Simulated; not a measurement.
# B (Pmmn): a series of runs, part 2 of 2

## (3) Relaxation of cell and atoms, PBE0

File input:

```
crystal:
  lattice:
    - [1.62456, 0.0, 0.0]
    - [0.0, 2.86615, 0.0]
    - [0.0, 0.0, 3.9144]
  atoms:
    - { symbol: B, position: [0.0, 0.5, 0.60926] }
    - { symbol: B, position: [0.5, 0.0, 0.39074] }
hamiltonian:
  xc: pbe0
  pseudopotentials: { kind: paw }
kpoints:
  mp_grid: { grid: [8, 5, 4] }
scf:
  occupations: { method: fermi_dirac, width: 0.05 }
output:
  forces: true
  stress: true
  eigenvalues: true
  write_density: true
  write_potential: true
  elf: true
  volumetric_format: npy
relax:
  f_tol: 0.01
  max_steps: 40
  cell: { stress_tol: 0.05 }
```

Potentials or basis: built-in PAW.

Log:

```text
GPUs: using 1 of 1 available (devices: 1).
Engine: dft, x86_64-unknown-linux-gnu
Pseudopotentials: kind: paw
Pseudopotential: B, paw, valence charge 3, recommended cutoff 420 eV (normal), B.paw
Functional definition: PBE0
  parameter a = 0.25
  parameter kappa = 0.804
  parameter beta = 0.06672455060314922
  exchange = (1 - a)*pbe_x(kappa = kappa, mu = beta*pi^2/3) + a*exact_x
  correlation = pbe_c(beta = beta)
device memory: the entry about to start is reckoned to put 0.5 GiB on a device that reports 47.8 GiB free (of which the cap on the GPU budget leaves the run 18.0 GiB)
GPU FFT provider: cuFFT
GPU libraries: cuBLAS 13.8.2, cuFFT 12.4.0, cuSOLVER 12.3.4
Crystal: 2 atoms, lattice volume = 18.226 Å³
Basis set: ecut = 420 eV, 361 PW (Γ), exchange–correlation on 24×40×54 points (8 copies of the dense FFT grid, shifted against one another)
Bands: 7, of which v1, the nominal top of the filled ones, is band 3 counted from 1 (2 counted from 0)
Symmetry: 8 space group operations
Space group: Pmmn (ITA 59), of the structure as read, at distance tolerance 2.6e-5 Å
k-points: 45 of 160
Non-local potential: B, projectors of the file, l = 0: 2, l = 1: 2, l = 2: 1
PAW form: soft (Blöchl's): semilocal exchange-correlation on the pseudo side does not see the compensation charge
PAW frozen core: B, regenerated for the run's functional, and the local potential with it (the file was generated under x = pbe(κ = 0.804, μ = 0.2195149727645171), c = pbe(β = 0.06672455060314922))
PAW one-centre angular grid: B, 110 points (default); XC on 64 Gauss nodes
Initial density: superposition of atomic densities (neutral atoms: chi_scale 0, normalization atom), corrected by the library's trained network
Initial wavefunctions: pseudopotential atomic-orbital guess
GPU buffer pool allocated for 6480 grid points (all kernels)
GPU transforms: local potential and band sums: the whole-box path, slower on large boxes, on 12×20×27 (no pruned transform is built for box sides of 12 points)
Functional: x = pbe(κ = 0.804, μ = 0.2195149727645171), c = pbe(β = 0.06672455060314922), warm-up for x = 0.75 pbe(κ = 0.804, μ = 0.2195149727645171) + 0.25 exact, c = pbe(β = 0.06672455060314922)
SCF iter   1: F=—  HF=-310.824485 eV  |F-HF|=—  |Δ(HF+E_count)|=         —  Δρ=1.34e-2  dr2=5.82e-2  ethr=1.77e-3  ⟨swp⟩=6.4  Hψ=1501  notcnv=0
preconditioner: auto → none  [insulator: Δε(μ)=0.191 eV  Ē_g=14.594 eV  σ=0.050 eV  W_gap=0.64  n_scr=4 (ndim 8)  ℏωp=21.3 eV  f_vac=0.000  D(μ)=0.63/eV (n_scr^D=4)]
[... 1856 lines left out ...]
  Residual-converged pass: ⟨swp⟩=4.1  Hψ=691  notcnv=0  max |occ|·‖R‖ = 9.9e-9 eV (tolerance 1.0e-8 eV)  dr2=1.62e-12  dr2_onsite=1.72e-13  max |Δocc| = 9.1e-19
hybrid outer 2: dexx = +2.150e-11 eV, tail = 3.88e-12 eV, Δε = 7.97e-6 eV (about 2.12e-7 eV left of the loop's levels), ΔF = 1.35e-5 eV/Å (tail 5.39e-5)
relax step  41: F+E_penalty+E_count = -311.02946588 eV  Δ(F+E_penalty+E_count) = -4.961e-4 eV  max|allowed force component| = 9.417e-4 eV/Å  Δτ_max = 0.0000 Å  P = +0.005 GPa  Ω = 26.891 Å³  stress off target by 3.13e-2 GPa  SCF on the basis re-selected at this cell (its energy is not comparable with the rows above)  (6 SCF iters)
basis re-selected at this cell: Δ(F+E_penalty+E_count) = -4.961e-4 eV, ΔP = +0.006 GPa vs the last step (what re-selecting the basis moved, of the pressure what is left beyond the Pulay correction that the steps carried, after the strain that the cell walked since its last selection, with what the two solves' SCF thresholds leave and, on support functions, any second-order correction that the steps lacked; it is no measure of the basis error at this ecutwfc). This SCF's stress stands 3.13e-2 GPa from its target on what of the cell is left free (relax.cell.stress_tol is 5.00e-2 GPa) and its largest allowed force component is 9.42e-4 eV/Å (relax.f_tol is 1.00e-2 eV/Å): within both
hybrid SCF converged: 2 outer / 6 inner (+0 warm-up), last move |dexx| = 2.15e-11 eV, tail = 3.88e-12 eV
Stability not checked: this state was not tested for a lower state beside it, because the functional holds exact exchange (a hybrid, or Hartree-Fock), whose exchange loop this test does not read (fock_operator; see scf.lower_state_search)
Free energy (F): -311.029466 eV
Frozen-core exchange: fock
Harris-Foulkes:  -311.029466 eV  (|F-HF|=2.40e-11)
Internal energy: -311.029466 eV  (E = F + TS)
E sigma→0 (E₀):  -311.029466 eV
Entropy (-TS):   -0.000000 eV (-0.000 meV/atom)
Fermi energy:    2.648373 eV
--- Per-component energies (eV) ---
  E_band       = -34.169806
  E_kinetic    = 96.743022
  E_local      = -286.533168  (includes V_loc(G=0)·N_el)
  E_nonlocal   = 23.291788
  E_hartree    = 110.842036
  E_xc         = -49.521950
  E_vxc        = -58.622449  (∫ρ·V_xc dr)
  E_exx        = -12.801019  (= α·E_x^exact, valence–valence)
  E_paw        = -158.643449  (= ΣΔE_a)
  E_vpaw       = -5.131032  (= ΣTr[D̂ρ^β])
  E_aug_tail   = -0.000006  (compensation charges beyond the density's cutoff)
  E_ewald      = -34.381173
  E_core_change = -0.025545  (= ΣΔE_core)
  E_smearing   = -0.000000  (= −TS)
  E_closure    = 0.000000  (closes the sum)
  Σ components = -311.029466   (vs F -311.029466, Δ=0.00e0)
--- Forces (eV/Å), atoms counted from 1 ---
  atom   1  B      0.00000000     0.00000000    -0.00094168
  atom   2  B      0.00000000     0.00000000     0.00094168
  max |Σ_I F_I| component: 0.00e0 eV/Å
--- Stress (GPa, compression-positive) ---
       -0.025807       0.000000       0.000000
        0.000000       0.009807       0.000000
        0.000000       0.000000       0.031265
  P = ⅓ Tr σ = 0.0051 GPa (0.051 kbar)
--- Band table (eV; the first three rows and the last of 45) ---
  k-point 0: bands = ["-15.5029", "-5.8798", "-3.0469", "0.1884", "6.9034", "10.0063", "10.9752"]
  k-point 1: bands = ["-15.5009", "-5.9415", "-3.0465", "0.4667", "6.8969", "9.1887", "10.9592"]
  k-point 2: bands = ["-15.4989", "-6.0009", "-3.0461", "0.7691", "6.8832", "8.4898", "10.9432"]
  k-point 44: bands = ["-4.3055", "-4.3055", "8.3629", "8.3629", "12.0338", "12.0338", "13.8544"]
--- Relaxed structure (34 steps of the walk, 33 accepted, 7 SCFs on fresh bases) ---
  F+E_penalty+E_count = -311.02946588 eV   max|allowed force component| = 9.417e-4 eV/Å   (the final SCF, on the basis selected at the relaxed cell)
  cell:  # Å, volume = 26.8915 Å³
    - [1.593892612313835, 0.0, 0.0]
    - [0.0, 2.8601025472868185, 0.0]
    - [0.0, 0.0, 5.89893759380708]
  atoms:
    - { symbol: B, position: [0.0, 0.5, 0.5818106080403631] }
    - { symbol: B, position: [0.5, 0.0, 0.4181893919596368] }
```

rho_z.tsv:

```text
# z_ang	rho[e/angstrom^3]
# format = dft-planar-average/11
# lattice	1.593892612	0.000000000	0.000000000
# lattice	0.000000000	2.860102547	0.000000000
# lattice	0.000000000	0.000000000	5.898937594
# sites	2
# site	5	0.000000000	1.430051274	3.432064468
# site	5	0.796946306	0.000000000	2.466873126
0.000000	3.422957e-3
0.147473	3.729683e-3
0.294947	4.713082e-3
0.442420	6.545451e-3
0.589894	9.586485e-3
0.737367	1.440172e-2
[... 32 lines left out ...]
5.603991	4.713082e-3
5.751464	3.729683e-3
```

v_z.tsv:

```text
# z_ang	v_es[eV]	v_tot[eV]
# format = dft-planar-average/11
# xc	pbe0
# density_cutoff_ev	1680
# datasets	B=:simpson_from_first_knot:soft:fock:shift=0
# lattice	1.593892612	0.000000000	0.000000000
# lattice	0.000000000	2.860102547	0.000000000
# lattice	0.000000000	0.000000000	5.898937594
# sites	2
# site	5	0.000000000	1.430051274	3.432064468
# site	5	0.796946306	0.000000000	2.466873126
0.000000	8.265239e0	6.349375e0
0.147473	8.258819e0	6.224327e0
0.294947	8.236656e0	6.379630e0
0.442420	8.196563e0	5.915044e0
0.589894	8.129335e0	5.460969e0
0.737367	8.024934e0	5.032490e0
[... 32 lines left out ...]
5.603991	8.236656e0	6.379630e0
5.751464	8.258819e0	6.224327e0
```

It took 6.1 min on 1 × NVIDIA H100 80GB HBM3 with 2 threads of AMD EPYC 7R13 (Zen 3), shared host; peak memory 1.9 GiB.

What came out:

| Item | Value |
| --- | --- |
| Free energy | -311.0295 eV |
| Relaxed volume | 13.45 Å³/atom |
| Relaxed cell | a = 1.594 Å, b = 2.860 Å, c = 5.899 Å, α = 90.00°, β = 90.00°, γ = 90.00° |
| Space group after relaxing (to 0.05 Å) | Pmmn (No. 59) |
| Energy gained by relaxing | 48.0 meV/atom |
| Ionic steps | 40 |
| Pressure after relaxing | 0.0 GPa |

Step by step:
| step | energy change (eV) | largest force (eV/Å) | volume (Å³) |
| --- | --- | --- | --- |
| 1 | 0.0000 | 0.2809 | 18.23 |
| 2 | -0.0198 | 0.2973 | 18.22 |
| 3 | -0.0418 | 0.2153 | 18.24 |
| 4 | -0.0426 | 0.0377 | 18.40 |
| 5 | -0.0463 | 0.0751 | 18.42 |
| 6 | -0.0487 | 0.0258 | 18.57 |
| 7 | -0.0519 | 0.0116 | 19.11 |
| 8 | -0.0570 | 0.0362 | 19.32 |
| 9 | -0.0582 | 0.0178 | 19.68 |
| 10 | -0.0586 | 0.0038 | 19.80 |
| 11 | -0.0620 | 0.0228 | 20.05 |
| 12 | -0.0632 | 0.0062 | 20.54 |
| 13 | -0.0631 | 0.0064 | 20.57 |
| 14 | -0.0631 | 0.0001 | 20.56 |
| 15 | -0.0733 | 0.0084 | 20.56 |
| 16 | -0.0754 | 0.0013 | 21.14 |
| 17 | -0.0754 | 0.0191 | 21.73 |
| 18 | -0.0755 | 0.0044 | 21.78 |
| 19 | -0.0754 | 0.0002 | 21.82 |
| 20 | -0.0753 | 0.0011 | 21.86 |
| 21 | -0.0780 | 0.0011 | 21.86 |
| 22 | -0.0842 | 0.0665 | 22.25 |
| 23 | -0.0878 | 0.0181 | 23.01 |
| 24 | -0.0878 | 0.0410 | 23.80 |
| 25 | -0.0875 | 0.0055 | 23.99 |
| 26 | -0.0875 | 0.0002 | 24.02 |
| 27 | -0.0931 | 0.0041 | 24.02 |
| 28 | -0.0936 | 0.0017 | 24.55 |
| 29 | -0.0934 | 0.0080 | 25.08 |
| 30 | -0.0934 | 0.0005 | 25.10 |
| 31 | -0.0949 | 0.0009 | 25.10 |
| 32 | -0.0947 | 0.0040 | 25.65 |
| 33 | -0.0946 | 0.0014 | 25.82 |
| 34 | -0.0955 | 0.0006 | 25.82 |
| 35 | -0.0952 | 0.0031 | 26.24 |
| 36 | -0.0951 | 0.0009 | 26.41 |
| 37 | -0.0958 | 0.0000 | 26.41 |
| 38 | -0.0955 | 0.0020 | 26.77 |
| 39 | -0.0954 | 0.0005 | 26.89 |
| 40 | -0.0959 | 0.0009 | 26.89 |

Final structure:
```
B
1.0
     1.59389    0.00000    0.00000
     0.00000    2.86010    0.00000
     0.00000    0.00000    5.89894
B
2
Direct
  0.00000 0.50000 0.58181
  0.50000 0.00000 0.41819
```

Caveat: the k mesh is coarse (spacing up to 0.48 Å⁻¹), so the values aren't converged, least of all with exact exchange; the volume moved by over 15 %; the plane-wave basis is chosen anew once the cell has moved, so the energies of steps on either side of that aren't comparable; this functional lacks dispersion, which binds the layers, so the pressure and a relaxed spacing across them are unreliable, and here the layers came unbound; the PAW data sets come from PBE, with cores solved anew for the run's functional, which leaves a small shift of forces and pressure.

## (4) Single point, PBEsol0

Edit input of step 3 so:

```diff
@@ -9,3 +9,3 @@
 hamiltonian:
-  xc: pbe0
+  xc: { exchange: pbesol, correlation: pbesol, exx: { coeff: 0.25 } }
   pseudopotentials: { kind: paw }
@@ -19,9 +19 @@
   eigenvalues: true
-  write_density: true
-  write_potential: true
-  elf: true
-  volumetric_format: npy
-relax:
-  f_tol: 0.01
-  max_steps: 40
-  cell: { stress_tol: 0.05 }
```

Wall time 45 s (1 × NVIDIA H100 80GB HBM3 with 2 threads of AMD EPYC 7R13 (Zen 3), shared host); peak memory 1.6 GiB.

The run converged. Its results:

| Item | Value |
| --- | --- |
| Free energy | -306.3087 eV |
| Pressure | -3.2 GPa |
| Largest force | 0.252 eV/Å |
| Band gap on the k mesh | none (metal or under the smearing width) |

Forces on the atoms (eV/Å):
```
B    0.000  0.000  0.252
B    0.000  0.000 -0.252
```

Stress tensor (GPa, compression positive):
```
-10.42   0.00   0.00
  0.00  -0.11   0.00
  0.00   0.00   0.99
```

Levels at points of the mesh, in eV from the Fermi level:
```
             k point  band 1  band 2  band 3  band 4  band 5  band 6  band 7
  (0.00, 0.00, 0.00)  -19.10   -7.75   -7.00   -3.76    3.35    9.16   12.14
 (0.00, 0.00, -0.50)  -18.82  -10.29   -6.90    1.40    3.56    7.91   10.62
 (-0.50, 0.00, 0.00)   -8.92   -8.92    7.40    7.40    8.34    8.34   11.84
(-0.50, 0.00, -0.50)   -8.84   -8.84    6.13    6.13    8.39    8.39   12.04
```

Caveat: the k mesh is coarse (spacing up to 0.48 Å⁻¹), so the values aren't converged, least of all with exact exchange; the PAW data sets come from PBE, with cores solved anew for the run's functional, which leaves a small shift of forces and pressure; the thresholds are loose for stress.

## (5) The runs side by side

| task | level | cell | gap on the mesh (eV) | pressure (GPa) | largest force (eV/Å) |
| --- | --- | --- | --- | --- | --- |
| single point | PBE0 | as given | none | -1.8 | 0.28 |
| relaxation of cell and atoms | PBE0 | relaxed | - | 0.0 | - |
| single point | PBEsol0 | as given | none | -3.2 | 0.25 |

Alike in all rows: potentials or basis built-in PAW; no spin polarisation; k mesh 8 × 5 × 4; cutoff (eV) 420; smearing fermi-dirac 0.05 eV; the mesh is coarse, so values aren't converged.

Caveats: all runs use coarse meshes; the PAW data sets come from PBE, with cores solved anew for the run's functional, which leaves a small shift of forces and pressure; the thresholds are loose for stress (some runs); this functional lacks dispersion, which binds the layers, so the pressure and a relaxed spacing across them are unreliable (some runs); the volume moved by over 15 % (some runs); the plane-wave basis is chosen anew once the cell has moved, so the energies of steps on either side of that aren't comparable (some runs); this functional lacks dispersion, which binds the layers, so the pressure and a relaxed spacing across them are unreliable, and here the layers came unbound (some runs).

Absolute energies hang on the potentials; compare differences alone.
